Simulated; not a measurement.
**Notes on a calculation: PaTe, relaxed from a WC-type start to space group Amm2 (read at 0.02 Å)**

Level of theory: DFT, PBE+U (U_eff = 3 eV on Pa 5f), scalar-relativistic, collinear spin; plane waves to 420 eV with PAW datasets, Γ-centred 10×10×8 mesh, 0.05 eV Gaussian smearing. The datasets are the program's generated set soft_2.

This is a trial structure: such lanthanide and actinide compounds mostly take the rock-salt structure.

Starting cell:

```
Pa Te
1.0
     4.25481    0.00000    0.00000
    -2.12741    3.68478    0.00000
     0.00000    0.00000    4.15249
Pa Te
1 1
Direct
  0.00000 0.00000 0.00000
  0.66667 0.33333 0.50000
```

Moments typed, the run going on from the state of an earlier one (μB, in the order of the atoms): 2.0, 0.0.

The runs in order:

| run | level | k-mesh | kind | V (Å³/atom) | P (GPa) | E − E(final) (meV/atom) | gap on the mesh (eV) | largest moment (μB) |
| --- | --- | --- | --- | --- | --- | --- | --- | --- |
| 1 | PBE+U | 6×6×4 | fixed cell | 32.55 | -3.2 | – | metal | 1.00 |
| 2 | PBE+U | 6×6×4 | shape and atoms relaxed, volume fixed | 32.55 | -4.3 | – | metal | 1.00 |
| 3 | PBE+U | 6×6×4 | shape and atoms relaxed, volume fixed | 31.63 | -2.5 | – | metal | 0.99 |
| 4 | PBE+U | 6×6×4 | shape and atoms relaxed, volume fixed | 30.53 | 0.0 | – | metal | 0.98 |
| 5 | PBE+U | 10×10×8 | shape and atoms relaxed, volume fixed | 30.53 | 0.1 | 10.3 | metal | 0.97 |
| 6 | PBE+U | 10×10×8 | shape and atoms relaxed, volume fixed, lower orbital state | 30.53 | -0.3 | 0.1 | metal | 0.97 |
| 7 | PBE+U | 10×10×8 | shape and atoms relaxed, volume fixed, lower orbital state | 30.47 | -0.1 | 0.0 | metal | 0.97 |

At this volume the pressure is -0.13 GPa; it isn't quite the equilibrium of this level of theory.

The final structure (symmetry read at 0.01 Å). Symmetry: Amm2, No. 38, orthorhombic system. The conventional cell has a = 4.422 Å, b = 4.003 Å, c = 6.885 Å, α = 90.00°, β = 90.00°, γ = 90.00°. Pa (site symmetry mm2) is surrounded by 6 Te at 3.19 Å. Around Te (site symmetry mm2) lie 6 Pa at 3.19 Å. (Shells end 15 % past the nearest neighbour.)

```csv
atom,site,symmetry,x,y,z
Pa,2b,mm2,0.5000,0.0000,0.0007
Te,2a,mm2,0.0000,0.0000,0.6663
```

Of 6 converged starts of the open shells, 1 reached the lowest state found; the highest ended 49 meV/atom above it. Among 2 magnetic starts the lowest energy, to 0.5 meV/atom, came from: ferromagnetic. The next state (no spin polarisation) lies 385.8 meV/atom higher. At the final geometry the gap, band path included, is zero (metallic) and the site spin moments are Pa 0.97 μB. The runs in the table took roughly 13 core-minutes.

Open d and f shells can converge to several self-consistent states; this is the one that the run reached. For elements this heavy, spin–orbit coupling would shift levels and gaps; it isn't included here. Site moments are of spin, integrated over atomic spheres. Outside insulating oxides and halides a U of this size tends to overlocalise the f electrons and swell the cell by several per cent or more; the magnetism that it makes in a metal isn't a prediction either. No antiparallel order was tried.
